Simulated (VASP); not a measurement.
# AgI: single point with PBE

AgI, a sheet with vacuum:

```
CELL_PARAMETERS angstrom
4.53294 0.00000 0.00000
0.00000 4.53294 0.00000
0.00000 0.00000 31.14100
ATOMIC_POSITIONS crystal
Ag 0.50000 0.50000 0.28901
Ag 0.00000 0.00000 0.28901
I 0.00000 0.50000 0.34791
I 0.50000 0.00000 0.23010
```

The cell was built by a generator and needn't be a form met in nature.

The cell isn't the ideal one: species swapped into a sheet of the MnAs type.

* Program: VASP 6.6.1
* Task: single point
* Functional: PBE
* Potentials or basis: VASP PAW PBE potentials, release 64 (Ag, I)
* Cutoff: 520 eV
* k mesh: 6 × 6 × 1
* Occupations: gaussian, width 0.02 eV
* Spin: no spin polarisation
* Dipole correction: yes
* Further INCAR settings: ALGO = Fast; EDIFF = 1e-06; NBANDS = 26

- Largest force: 0.006 eV/Å
- Band gap on the k mesh: 2.18 eV, direct
- Ionisation potential of the upper face: 5.75 eV

Forces on the atoms (eV/Å):
```
Ag   0.000  0.000  0.000
Ag   0.000  0.000  0.000
I    0.000  0.000 -0.006
I    0.000  0.000  0.006
```

Levels at points of the mesh, in eV from the valence-band top:
```
           k point  band 14  band 15  band 16  band 17  band 18  band 19  band 20  band 21  band 22  band 23
(0.00, 0.00, 0.00)    -1.21    -1.21    -0.66     0.00     0.00     2.18     4.09     4.17     5.46     5.51
(0.50, 0.00, 0.00)    -2.76    -0.74    -0.74    -0.32    -0.32     3.22     3.22     5.89     5.89     6.58
(0.50, 0.50, 0.00)    -1.79    -1.65    -1.65    -1.42    -1.42     4.07     4.07     4.30     4.30     7.40
```

It took 3.4 min on 1 thread of Intel(R) Xeon(R) Platinum 8488C (Sapphire Rapids), on a shared host, peak memory 0.66 GiB.

Caveat: spin-orbit coupling is left out, which moves the levels of the heavy elements.
